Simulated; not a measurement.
# WC (Cmmm): notebook

One crystal, WC, is run at these levels: PBEsol+D4, RPBE+D3(BJ); tasks: relaxation of cell and atoms.

Everything below comes from runs of the program. Logs are shortened: lines on timing, memory, paths and dates and some standing lists are left out, and cuts for length are marked.

### 1 The structure

It takes space group Cmmm (No. 65, orthorhombic). The conventional cell has a = 3.281 Å, b = 4.236 Å, c = 4.309 Å, α = 90.00°, β = 90.00°, γ = 90.00°. W (site symmetry mmm) is surrounded by 4 W at 2.68 Å and 8 C at 2.71 to 3.02 Å. Around C (site symmetry mmm) lie 4 C at 2.68 Å and 8 W at 2.71 to 3.02 Å.

The cell was built by a generator and needn't be a form met in nature.

### 2 Relaxation of cell and atoms, PBEsol+D4

Input file input.yaml:

```yaml
crystal:
  lattice:
    - [1.64034611, -2.1180379, 0.0]
    - [1.64034611, 2.1180379, 0.0]
    - [0.0, 0.0, 4.3094211]
  atoms:
    - { symbol: W, position: [0.5, 0.5, 0.5] }
    - { symbol: C, position: [0.0, 0.0, 0.0] }
hamiltonian:
  xc: pbesol
  pseudopotentials: { kind: paw }
  dispersion: d4
kpoints:
  mp_grid: { grid: [10, 10, 6] }
scf:
  occupations: { method: fermi_dirac, width: 0.05 }
output:
  forces: true
  stress: true
  eigenvalues: true
relax:
  f_tol: 0.01
  max_steps: 40
  cell: { stress_tol: 0.05 }
```

Potentials or basis: built-in PAW.

Run with:

```bash
dft run input.yaml --threads 2 --pin off --max-ram 5632MiB --backend cpu --events-out ev --progress --plain --runs-dir out
```

Log:

```text
Warning: RAYON_NUM_THREADS=2 ignored (pool sized by the plan → 2); use --threads N
Engine: dft, aarch64-unknown-linux-gnu
Pseudopotentials: kind: paw
Pseudopotential: W, paw, valence charge 14, recommended cutoff 420 eV (normal), W.paw
Pseudopotential: C, paw, valence charge 4, recommended cutoff 420 eV (normal), C.paw
Functional definition: PBEsol
  exchange = pbesol_x
  correlation = pbesol_c
Crystal: 2 atoms, lattice volume = 29.945 Å³
Basis set: ecut = 420 eV, 577 PW (Γ), exchange–correlation on 36×36×60 points (8 copies of the dense FFT grid, shifted against one another)
Bands: 13, of which v1, the nominal top of the filled ones, is band 9 counted from 1 (8 counted from 0)
Symmetry: 8 space group operations
Space group: Cmmm (ITA 65), of the structure as read, at distance tolerance 3.1e-5 Å
k-points: 124 of 600
Non-local potential: W, projectors of the file, l = 0: 3, l = 1: 2, l = 2: 2, l = 3: 1
Non-local potential: C, projectors of the file, l = 0: 2, l = 1: 2, l = 2: 1
PAW form: soft (Blöchl's): semilocal exchange-correlation on the pseudo side does not see the compensation charge
PAW frozen core: W, regenerated for the run's functional, and the local potential with it (the file was generated under x = pbe(κ = 0.804, μ = 0.2195149727645171), c = pbe(β = 0.06672455060314922))
PAW frozen core: C, regenerated for the run's functional, and the local potential with it (the file was generated under x = pbe(κ = 0.804, μ = 0.2195149727645171), c = pbe(β = 0.06672455060314922))
PAW one-centre angular grid: W, 590 points (default); XC on 64 Gauss nodes
PAW one-centre angular grid: C, 110 points (default); XC on 64 Gauss nodes
Initial density: superposition of atomic densities (neutral atoms: chi_scale 0, normalization atom), corrected by the library's trained network
Initial wavefunctions: pseudopotential atomic-orbital guess
Functional: x = pbesol(κ = 0.804, μ = 0.12345679012345678), c = pbesol(β = 0.046)
SCF iter   1: F=—  HF=-10498.046389 eV  |F-HF|=—  |Δ(HF+E_count)|=         —  Δρ=1.16e-2  dr2=5.74e-2  ethr=1.77e-3  ⟨swp⟩=5.3  Hψ=7836  notcnv=0
preconditioner: auto → none  [metal: Δε(μ)=0.011 eV  Ē_g=6.202 eV  σ=0.050 eV  W_gap=0.06  n_scr=6 (ndim 8)  ℏωp=21.5 eV  f_vac=0.000  D(μ)=1.87/eV (n_scr^D=22)  sad-step TF]
SCF iter   2: F=—  HF=-10498.043055 eV  |F-HF|=—  |Δ(HF+E_count)|=   3.33e-3  Δρ=7.83e-3  dr2=3.22e-2  ethr=3.19e-4  ⟨swp⟩=1.1  Hψ=2613  notcnv=0
SCF iter   3: F=—  HF=-10498.038974 eV  |F-HF|=—  |Δ(HF+E_count)|=   4.08e-3  Δρ=9.48e-4  dr2=1.09e-4  ethr=1.79e-4  ⟨swp⟩=2.1  Hψ=2136  notcnv=0
SCF iter   4: F=—  HF=-10498.038977 eV  |F-HF|=—  |Δ(HF+E_count)|=   2.87e-6  Δρ=2.44e-4  dr2=1.22e-5  ethr=6.08e-7  ⟨swp⟩=2.5  Hψ=2686  notcnv=0
SCF iter   5: F=—  HF=-10498.038969 eV  |F-HF|=—  |Δ(HF+E_count)|=   8.20e-6  Δρ=6.19e-5  dr2=1.61e-6  ethr=6.78e-8  ⟨swp⟩=2.4  Hψ=2452  notcnv=0
SCF iter   6: F=-10498.038969 eV  HF=-10498.038969 eV  |F-HF|=2.60e-10  |Δ(HF+E_count)|=   1.13e-7  Δρ=8.93e-6  dr2=1.36e-8  ethr=5.56e-10  ⟨swp⟩=3.9  Hψ=6012  notcnv=0
WARN: dispersion: an atom stands within reach of a switch of its C6 between two reference coordination numbers of its element: through that C6 alone, e_disp changes by 0.025 eV or more while the distances to its neighbours run over a stretch of 0.05 Å that contains this geometry (sites counted from 0 in the run's list of atoms or, in a supercell that it derives, in that cell's: here a list of 2) — site 0 (W): coordination number 6.538 (about 5.98 to 7.09 with every neighbour 0.05 Å farther or nearer), switch near 6.149 between the references 10.450 (weight 1.00) and 1.849 (weight 0.00), e_disp changing by some 0.10 eV; site 1 (C): coordination number 1.735 (about 1.35 to 2.12 with every neighbour 0.05 Å farther or nearer), switch near 1.413 between the references 1.908 (weight 0.97) and 0.919 (weight 0.02), e_disp changing by some 0.03 eV; some 0.13 eV in sum. This is how the published method behaves, and the energy and the forces stay consistent. Where you compare this geometry's total energy with another's, compare their components.e_disp too, and, where the geometries are yours to choose, keep both on one side of the switch, which a site's coordination number tells: a relaxation that ends in reach of it can search the other side under relax.adjacent_minimum: search, except where no move that the cell, the constraints and the symmetry allow carries the atom there
SCF 1 converged in 6 iterations: F = -10498.038969 eV  dr2 = 1.36e-8
relax step   1: F+E_penalty+E_count = -10498.03896898 eV  Δ(F+E_penalty+E_count) = +0.000e0 eV  max|allowed force component| = 4.930e-32 eV/Å  Δτ_max = 0.0000 Å  P = -39.495 GPa  Ω = 29.945 Å³  (6 SCF iters, dr2 threshold 1.00e-7 eV, accepted)
Crystal: 2 atoms, lattice volume = 27.375 Å³
Basis set: ecut = 420 eV, 551 PW (Γ), exchange–correlation on 36×36×60 points (8 copies of the dense FFT grid, shifted against one another)
Initial density: handed on by an earlier stage of this run
Initial wavefunctions: those handed on with the density
iter 1 solved again at ethr=1.48e-4 eV; its pass at ethr=3.10e-3 eV (dr2=2.67e-2 eV) is discarded
SCF iter   1: F=—  HF=-10498.909098 eV  |F-HF|=—  |Δ(HF+E_count)|=         —  Δρ=9.29e-3  dr2=2.66e-2  ethr=1.48e-4  ⟨swp⟩=1.0  Hψ=10703  notcnv=0
preconditioner: auto → none  [metal: Δε(μ)=0.022 eV  Ē_g=6.767 eV  σ=0.050 eV  W_gap=0.11  n_scr=6 (ndim 8)  ℏωp=22.4 eV  f_vac=0.000  D(μ)=1.21/eV (n_scr^D=6)]
SCF iter   2: F=—  HF=-10498.905667 eV  |F-HF|=—  |Δ(HF+E_count)|=   3.43e-3  Δρ=3.66e-3  dr2=4.11e-3  ethr=1.48e-4  ⟨swp⟩=1.0  Hψ=1616  notcnv=0
SCF iter   3: F=—  HF=-10498.905157 eV  |F-HF|=—  |Δ(HF+E_count)|=   5.10e-4  Δρ=3.30e-4  dr2=1.41e-5  ethr=2.28e-5  ⟨swp⟩=1.2  Hψ=1660  notcnv=0
SCF iter   4: F=—  HF=-10498.905157 eV  |F-HF|=—  |Δ(HF+E_count)|=   4.57e-8  Δρ=7.43e-5  dr2=1.18e-6  ethr=7.81e-8  ⟨swp⟩=2.3  Hψ=2328  notcnv=0
iter 5 did not close the SCF: its close was put off for the readings that it lacked (scf_convergence_deferred on its scf_iter line)
SCF iter   5: F=-10498.905157 eV  HF=-10498.905157 eV  |F-HF|=1.30e-9  |Δ(HF+E_count)|=   1.50e-7  Δρ=1.22e-5  dr2=1.56e-8  ethr=6.57e-9  ⟨swp⟩=1.5  Hψ=1889  notcnv=0
SCF iter   6: F=-10498.905157 eV  HF=-10498.905157 eV  |F-HF|=3.07e-10  |Δ(HF+E_count)|=   4.53e-9  Δρ=1.68e-6  dr2=6.72e-10  ethr=8.66e-11  ⟨swp⟩=2.0  Hψ=5363  notcnv=0
SCF 2 converged in 6 iterations: F = -10498.905157 eV  dr2 = 6.72e-10
relax step   2: F+E_penalty+E_count = -10498.90515674 eV  Δ(F+E_penalty+E_count) = -8.662e-1 eV  max|allowed force component| = 3.106e-30 eV/Å  Δτ_max = 0.0000 Å  P = -36.561 GPa  Ω = 27.375 Å³  energy of the carried Pulay correction = +2.920e-3 eV  (6 SCF iters, dr2 threshold 2.00e-7 eV, accepted)
Crystal: 2 atoms, lattice volume = 25.383 Å³
[... 170 lines left out ...]
iter 4 did not close the SCF: its close was put off for the readings that it lacked (scf_convergence_deferred on its scf_iter line)
SCF iter   4: F=-10502.357110 eV  HF=-10502.357110 eV  |F-HF|=1.21e-9  |Δ(HF+E_count)|=   2.52e-8  Δρ=5.95e-6  dr2=4.07e-9  ethr=1.32e-9  ⟨swp⟩=1.6  Hψ=1821  notcnv=0
iter 5 did not close the SCF: its close was put off for the readings that it lacked (scf_convergence_deferred on its scf_iter line)
SCF iter   5: F=-10502.357110 eV  HF=-10502.357110 eV  |F-HF|=2.91e-11  |Δ(HF+E_count)|=  2.98e-10  Δρ=9.59e-7  dr2=9.03e-11  ethr=2.26e-11  ⟨swp⟩=2.3  Hψ=2419  notcnv=0
SCF iter   6: F=-10502.357110 eV  HF=-10502.357110 eV  |F-HF|=7.28e-12  |Δ(HF+E_count)|=  1.09e-11  Δρ=1.56e-7  dr2=3.20e-12  ethr=1.00e-12  ⟨swp⟩=1.0  Hψ=4231  notcnv=0
SCF 15 converged in 6 iterations: F = -10502.357110 eV  dr2 = 3.20e-12
relax step  15: F+E_penalty+E_count = -10502.35710957 eV  Δ(F+E_penalty+E_count) = -6.302e-4 eV  max|allowed force component| = 5.326e-30 eV/Å  Δτ_max = 0.0000 Å  P = +0.044 GPa  Ω = 22.294 Å³  energy of the carried Pulay correction = -1.382e-4 eV  (6 SCF iters, dr2 threshold 2.00e-7 eV, accepted)
Crystal: 2 atoms, lattice volume = 22.313 Å³
iter 1 solved again at ethr=2.08e-8 eV; its pass at ethr=3.10e-3 eV (dr2=3.75e-6 eV) is discarded
SCF iter   1: F=—  HF=-10502.357102 eV  |F-HF|=—  |Δ(HF+E_count)|=         —  Δρ=1.56e-4  dr2=5.75e-6  ethr=2.08e-8  ⟨swp⟩=2.1  Hψ=9882  notcnv=0
preconditioner: auto → none  [metal: Δε(μ)=0.019 eV  Ē_g=9.273 eV  σ=0.050 eV  W_gap=0.09  n_scr=8 (ndim 8)  ℏωp=24.9 eV  f_vac=0.000  D(μ)=1.13/eV (n_scr^D=8)]
[... 25 lines left out ...]
relax step  17: F+E_penalty+E_count = -10502.35710830 eV  Δ(F+E_penalty+E_count) = -1.179e-5 eV  max|allowed force component| = 3.155e-30 eV/Å  Δτ_max = 0.0000 Å  P = +0.003 GPa  Ω = 22.307 Å³  energy of the carried Pulay correction = -1.559e-4 eV  (7 SCF iters, dr2 threshold 1.47e-8 eV, accepted)
iter 1 solved again at ethr=3.59e-8 eV; its pass at ethr=3.10e-3 eV (dr2=6.46e-6 eV) is discarded
SCF iter   1: F=—  HF=-10502.357281 eV  |F-HF|=—  |Δ(HF+E_count)|=         —  Δρ=2.26e-5  dr2=1.74e-8  ethr=3.59e-8  ⟨swp⟩=3.3  Hψ=12722  notcnv=0
SCF iter   2: F=—  HF=-10502.357278 eV  |F-HF|=—  |Δ(HF+E_count)|=   3.88e-6  Δρ=1.11e-5  dr2=3.71e-9  ethr=9.68e-11  ⟨swp⟩=2.7  Hψ=2718  notcnv=0
SCF iter   3: F=—  HF=-10502.357278 eV  |F-HF|=—  |Δ(HF+E_count)|=   8.73e-9  Δρ=7.10e-7  dr2=4.46e-11  ethr=2.06e-11  ⟨swp⟩=2.0  Hψ=2162  notcnv=0
iter 4 did not close the SCF: its close was put off for the readings that it lacked (scf_convergence_deferred on its scf_iter line)
SCF iter   4: F=-10502.357278 eV  HF=-10502.357278 eV  |F-HF|=7.28e-12  |Δ(HF+E_count)|=  1.82e-11  Δρ=1.73e-7  dr2=7.34e-12  ethr=1.00e-12  ⟨swp⟩=2.2  Hψ=2176  notcnv=0
iter 5 did not close the SCF: its close was put off for the readings that it lacked (scf_convergence_deferred on its scf_iter line)
SCF iter   5: F=-10502.357278 eV  HF=-10502.357278 eV  |F-HF|=1.82e-12  |Δ(HF+E_count)|=  3.64e-12  Δρ=1.96e-8  dr2=7.30e-14  ethr=1.00e-12  ⟨swp⟩=1.0  Hψ=1612  notcnv=0
iter 6 did not close the SCF: its close was put off for the readings that it lacked (scf_convergence_deferred on its scf_iter line)
SCF iter   6: F=-10502.357278 eV  HF=-10502.357278 eV  |F-HF|=0.00e0  |Δ(HF+E_count)|=  1.82e-12  Δρ=5.93e-9  dr2=6.96e-15  ethr=1.00e-12  ⟨swp⟩=1.0  Hψ=1612  notcnv=0
iter 7 did not close the SCF: its close was put off for the readings that it lacked (scf_convergence_deferred on its scf_iter line)
SCF iter   7: F=-10502.357278 eV  HF=-10502.357278 eV  |F-HF|=1.82e-12  |Δ(HF+E_count)|=  1.82e-12  Δρ=2.20e-9  dr2=1.22e-15  ethr=1.00e-12  ⟨swp⟩=1.0  Hψ=1612  notcnv=0
SCF iter   8: F=-10502.357278 eV  HF=-10502.357278 eV  |F-HF|=1.82e-12  |Δ(HF+E_count)|=  1.82e-12  Δρ=4.91e-10  dr2=5.52e-17  ethr=1.00e-12  ⟨swp⟩=2.3  Hψ=4411  notcnv=0
SCF 18 converged in 8 iterations: F = -10502.357278 eV  dr2 = 5.52e-17
relax step  18: F+E_penalty+E_count = -10502.35727759 eV  Δ(F+E_penalty+E_count) = -1.693e-4 eV  max|allowed force component| = 3.353e-30 eV/Å  Δτ_max = 0.0000 Å  P = +0.013 GPa  Ω = 22.307 Å³  stress off target by 2.38e-2 GPa  SCF on the basis re-selected at this cell (its energy is not comparable with the rows above)  (8 SCF iters)
basis re-selected at this cell: Δ(F+E_penalty+E_count) = -1.693e-4 eV, ΔP = +0.010 GPa vs the last step (what re-selecting the basis moved, of the pressure what is left beyond the Pulay correction that the steps carried, after the strain that the cell walked since its last selection, with what the two solves' SCF thresholds leave and, on support functions, any second-order correction that the steps lacked; it is no measure of the basis error at this ecutwfc). This SCF's stress stands 2.38e-2 GPa from its target on what of the cell is left free (relax.cell.stress_tol is 5.00e-2 GPa) and its largest allowed force component is 3.35e-30 eV/Å (relax.f_tol is 1.00e-2 eV/Å): within both
SCF converged after 8 iterations
Free energy (F): -10502.357278 eV
Harris-Foulkes:  -10502.357278 eV  (|F-HF|=1.82e-12)
Internal energy: -10502.348225 eV  (E = F + TS)
E sigma→0 (E₀):  -10502.352752 eV
Entropy (-TS):   -0.009052 eV (-4.526 meV/atom)
Fermi energy:    19.538191 eV
--- Per-component energies (eV) ---
  E_band       = -86.160298
  E_kinetic    = 539.461190
  E_local      = -743.934366  (includes V_loc(G=0)·N_el)
  E_nonlocal   = 30.129659
  E_hartree    = 259.953924
  E_xc         = -313.282449
  E_vxc        = -298.400439  (∫ρ·V_xc dr)
  E_paw        = -8530.900271  (= ΣΔE_a)
  E_vpaw       = -133.324124  (= ΣTr[D̂ρ^β])
  E_aug_tail   = -0.000065  (compensation charges beyond the density's cutoff)
  E_ewald      = -1743.488840
  E_disp       = -0.529900  (pairwise vdW)
  E_core_change = 0.242893  (= ΣΔE_core)
  E_smearing   = -0.009052  (= −TS)
  E_closure    = 0.000000  (closes the sum)
  Σ components = -10502.357278   (vs F -10502.357278, Δ=0.00e0)
--- Forces (eV/Å), atoms counted from 1 ---
  atom   1  W     -0.00000000     0.00000000     0.00000000
  atom   2  C      0.00000000     0.00000000     0.00000000
  max |Σ_I F_I| component: 5.92e-30 eV/Å
--- Stress (GPa, compression-positive) ---
        0.004369       0.000000       0.000000
        0.000000       0.023756       0.000000
        0.000000       0.000000       0.010786
  P = ⅓ Tr σ = 0.0130 GPa (0.130 kbar)
--- Band table (eV; the first three rows and the last of 124) ---
  k-point 0: bands = ["-54.8771", "-19.1146", "-18.9480", "-18.6823", "4.7013", "14.5698", "17.1891", "18.1343", "18.2888", "19.6524", "19.9879", "20.9424", "22.2065"]
  k-point 1: bands = ["-54.8718", "-19.2389", "-18.9334", "-18.6740", "5.3016", "14.0040", "16.9721", "17.1249", "18.2702", "18.8447", "19.7025", "22.1987", "24.3201"]
  k-point 2: bands = ["-54.8611", "-19.4800", "-18.9040", "-18.6573", "6.8647", "12.0762", "15.1750", "17.1198", "18.5609", "19.0499", "20.6095", "22.5022", "28.4817"]
  k-point 123: bands = ["-54.8066", "-19.4693", "-19.3148", "-19.0484", "10.4755", "11.3105", "11.6153", "13.5186", "22.0669", "22.4382", "23.3235", "25.2487", "25.6544"]
--- Relaxed structure (16 steps of the walk, 16 accepted, 2 SCFs on fresh bases) ---
  F+E_penalty+E_count = -10502.35727759 eV   max|allowed force component| = 3.353e-30 eV/Å   (the final SCF, on the basis selected at the relaxed cell)
  cell:  # Å, volume = 22.3071 Å³
    - [1.4678774317147751, -2.5393759934478197, 0.0]
    - [1.4678774317147751, 2.5393759934478197, 0.0]
    - [0.0, 0.0, 2.9922335441174743]
  atoms:
    - { symbol: W, position: [0.5, 0.5, 0.49999999999999994] }
    - { symbol: C, position: [6.879490675229486e-36, 6.879490675229486e-36, 0.0] }
```

Wall time 33 s (2 threads of Arm Neoverse V1, shared host); peak memory 0.34 GiB.

What came out:

| Property | Result |
| --- | --- |
| Free energy | -10502.3573 eV |
| Relaxed volume | 11.15 Å³/atom |
| Relaxed cell | a = 2.933 Å, b = 2.933 Å, c = 2.992 Å, α = 90.00°, β = 90.00°, γ = 119.94° |
| Space group after relaxing (to 0.05 Å) | Cmmm (No. 65) |
| Energy gained by relaxing | 2159.2 meV/atom |
| Ionic steps | 18 |
| Pressure after relaxing | 0.0 GPa |
| Band gap on the k mesh | none (metal or under the smearing width) |

Step by step:
| step | energy change (eV) | largest force (eV/Å) | volume (Å³) |
| --- | --- | --- | --- |
| 1 | 0.0000 | 0.0000 | 29.94 |
| 2 | -0.8662 | 0.0000 | 27.37 |
| 3 | -1.6750 | 0.0000 | 25.38 |
| 4 | -2.4689 | 0.0000 | 23.87 |
| 5 | -3.1835 | 0.0000 | 22.44 |
| 6 | -3.7530 | 0.0000 | 21.37 |
| 7 | -4.1562 | 0.0000 | 21.43 |
| 8 | -4.2505 | 0.0000 | 21.02 |
| 9 | -4.2930 | 0.0000 | 22.13 |
| 10 | -4.3062 | 0.0000 | 22.25 |
| 11 | -4.3070 | 0.0000 | 22.21 |
| 12 | -4.3071 | 0.0000 | 22.19 |
| 13 | -4.3071 | 0.0000 | 22.20 |
| 14 | -4.3175 | 0.0000 | 22.20 |
| 15 | -4.3181 | 0.0000 | 22.29 |
| 16 | -4.3181 | 0.0000 | 22.31 |
| 17 | -4.3181 | 0.0000 | 22.31 |
| 18 | -4.3183 | 0.0000 | 22.31 |

Final structure:
```xyz
2
Lattice="1.4679 -2.5394 0.0000 1.4679 2.5394 0.0000 0.0000 0.0000 2.9922" Properties=species:S:1:pos:R:3 pbc="T T T"
W     1.4679    0.0000    1.4961
C     0.0000    0.0000    0.0000
```

Levels at points of the mesh, in eV from the Fermi level:
```csv
k point,band 5,band 6,band 7,band 8,band 9,band 10,band 11,band 12,band 13
"(0.00, 0.00, 0.00)",-14.84,-4.97,-2.35,-1.40,-1.25,0.11,0.45,1.40,2.67
"(0.00, 0.00, -0.50)",-11.21,-9.15,-5.04,-2.25,-0.82,-0.81,2.56,3.22,9.04
"(0.00, -0.50, 0.00)",-10.19,-8.66,-6.07,-6.05,1.48,2.83,3.35,5.31,5.75
"(0.00, -0.50, -0.50)",-12.52,-4.45,-4.03,-3.25,-1.43,-0.26,3.52,3.81,7.53
"(-0.50, -0.50, 0.00)",-12.76,-5.85,-4.26,-1.08,-0.98,-0.42,0.69,3.54,4.56
"(-0.50, -0.50, -0.50)",-9.06,-8.23,-7.92,-6.02,2.53,2.90,3.79,5.71,6.12
```

Caveat: the volume moved by over 15 %; the plane-wave basis is chosen anew once the cell has moved, so the energies of steps on either side of that aren't comparable; pairwise dispersion overbinds metals, which lowers pressure and volume; the PAW data sets come from PBE, with cores solved anew for the run's functional, which leaves a small shift of forces and pressure. Spin-orbit coupling is left out, which matters for the levels of W.

### 3 Relaxation of cell and atoms, RPBE+D3(BJ)

Edit input.yaml of step 2 so:

```diff
@@ -9,5 +9,5 @@
 hamiltonian:
-  xc: pbesol
+  xc: rpbe
   pseudopotentials: { kind: paw }
-  dispersion: d4
+  dispersion: d3bj
 kpoints:
@@ -20,2 +20,6 @@
   eigenvalues: true
+  write_density: true
+  write_potential: true
+  elf: true
+  volumetric_format: npy
 relax:
```

Potentials or basis: built-in PAW.

Run with:

```bash
dft run input.yaml --threads 2 --pin off --max-ram 5632MiB --backend cpu --events-out ev --progress --plain --runs-dir out
```

Wall time 26 s (2 threads of Arm Neoverse V1, shared host); peak memory 0.36 GiB.

It converged, with:

| Quantity | Value |
| --- | --- |
| Free energy | -10653.2683 eV |
| Relaxed volume | 10.07 Å³/atom |
| Relaxed cell | a = 2.760 Å, b = 2.760 Å, c = 2.907 Å, α = 90.00°, β = 90.00°, γ = 114.65° |
| Space group after relaxing (to 0.05 Å) | Cmmm (No. 65) |
| Energy gained by relaxing | 2481.3 meV/atom |
| Ionic steps | 14 |
| Pressure after relaxing | 0.0 GPa |
| Band gap on the k mesh | none (metal or under the smearing width) |

The path:
| step | energy change (eV) | largest force (eV/Å) | volume (Å³) |
| --- | --- | --- | --- |
| 1 | 0.0000 | 0.0000 | 29.94 |
| 2 | -1.0114 | 0.0000 | 27.17 |
| 3 | -1.7250 | 0.0000 | 25.14 |
| 4 | -2.6854 | 0.0000 | 23.36 |
| 5 | -3.5592 | 0.0000 | 21.73 |
| 6 | -4.2644 | 0.0000 | 20.32 |
| 7 | -4.7008 | 0.0000 | 19.29 |
| 8 | -4.9384 | 0.0000 | 19.78 |
| 9 | -4.9646 | 0.0000 | 20.10 |
| 10 | -4.9649 | 0.0000 | 20.12 |
| 11 | -4.9649 | 0.0000 | 20.13 |
| 12 | -4.9626 | 0.0000 | 20.13 |
| 13 | -4.9626 | 0.0000 | 20.13 |
| 14 | -4.9626 | 0.0000 | 20.13 |

Final structure:
```cif
data_structure
_symmetry_space_group_name_H-M 'P 1'
_symmetry_Int_Tables_number 1
_cell_length_a 2.7604
_cell_length_b 2.7604
_cell_length_c 2.9070
_cell_angle_alpha 90.000
_cell_angle_beta 90.000
_cell_angle_gamma 114.650
_cell_volume 20.13
loop_
_atom_site_label
_atom_site_type_symbol
_atom_site_fract_x
_atom_site_fract_y
_atom_site_fract_z
_atom_site_occupancy
W1 W 0.50000 0.50000 0.50000 1
C1 C 0.00000 0.00000 0.00000 1
```

Levels at points of the mesh, in eV from the Fermi level:
| k point | band 7 | band 8 | band 9 | band 10 | band 11 | band 12 |
| --- | --- | --- | --- | --- | --- | --- |
| (0.00, 0.00, 0.00) | -2.84 | -1.49 | -1.48 | -0.07 | 0.53 | 1.57 |
| (0.00, 0.00, -0.50) | -5.43 | -2.14 | -1.57 | 0.52 | 2.11 | 3.20 |
| (0.00, -0.50, 0.00) | -6.49 | -6.22 | 1.73 | 2.03 | 3.85 | 6.44 |
| (0.00, -0.50, -0.50) | -4.68 | -3.73 | -1.38 | 0.00 | 3.38 | 4.41 |
| (-0.50, -0.50, 0.00) | -4.56 | -1.94 | -1.44 | -0.46 | 0.30 | 4.54 |
| (-0.50, -0.50, -0.50) | -8.93 | -7.11 | 3.56 | 3.82 | 4.80 | 6.18 |

Caveat: the volume moved by over 15 %; the plane-wave basis is chosen anew once the cell has moved, so the energies of steps on either side of that aren't comparable; the pressure holds a Pulay correction of +0.3 GPa for the finite cutoff; pairwise dispersion overbinds metals, which lowers pressure and volume; the PAW data sets come from PBE, with cores solved anew for the run's functional, which leaves a small shift of forces and pressure. The run has no spin-orbit coupling, so splittings on W are missing.
